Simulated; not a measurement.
Mo2C: stable or not

It was reached by relaxing an invented guess, and it needn't be the stable form of this composition.

Method: DFT PBE, scalar-relativistic, plane waves, PAW. Plane waves to 420 eV, an 18×18×18 mesh through Γ for the 3-atom cell and 0.10 eV Gaussian smearing; no spin polarisation.

```cif
data_structure
_symmetry_space_group_name_H-M 'P 1'
_symmetry_Int_Tables_number 1
_cell_length_a 5.1303
_cell_length_b 5.1303
_cell_length_c 5.1303
_cell_angle_alpha 33.893
_cell_angle_beta 33.893
_cell_angle_gamma 33.893
_cell_volume 37.42
loop_
_atom_site_label
_atom_site_type_symbol
_atom_site_fract_x
_atom_site_fract_y
_atom_site_fract_z
_atom_site_occupancy
Mo1 Mo 0.75138 0.75138 0.75138 1
Mo2 Mo 0.24862 0.24862 0.24862 1
C1 C 0.00000 0.00000 0.00000 1
```

Energies over the elements count from the elements' standard structures at the same level, with no fitted energy shifts.

Question: These tests were run: energy against the elements; random kick, then relaxation without symmetry; phonons at Γ; elastic tensor. What do they show?

Answer:

```json
{"test": "energy against the elements", "result": "−0.07 eV/atom"}
{"test": "random kick, then relaxation without symmetry", "result": "returns"}
{"test": "phonons at Γ", "result": "lowest optical mode 158 cm⁻¹"}
{"test": "elastic tensor", "result": "least eigenvalue 80 GPa"}
```

It fails none of these tests. Whether a mixture of other phases lies lower isn't tested here. Phonons away from Γ weren't computed.

The reference form of C is held partly by dispersion forces, which this level lacks. The kick test ran on a coarse mesh. The run for the phonons used an 18×18×18 k mesh and Fermi–Dirac smearing of 0.15 eV. The run for the elastic tensor used an 18×18×18 k mesh and Fermi–Dirac smearing of 0.15 eV.

Wall time of the runs, where recorded: PBE single point (2 runs, 3 atoms), 0.71 to 2.2 s each; PBE cell relaxation (3 atoms), 21 s; PBE elastic-constant run (3 atoms), 10 min; PBE phonon run, 11 min. They ran on one thread of AMD EPYC 9R45 (Zen 5). Launch command: `dft run input.yaml --threads 1 --pin off --max-ram 3072MiB --backend cpu --events-out ev --progress --plain --runs-dir out`. The times give a sense of scale, and aren't a controlled comparison. The hosts were shared with other jobs. The program was a development build.
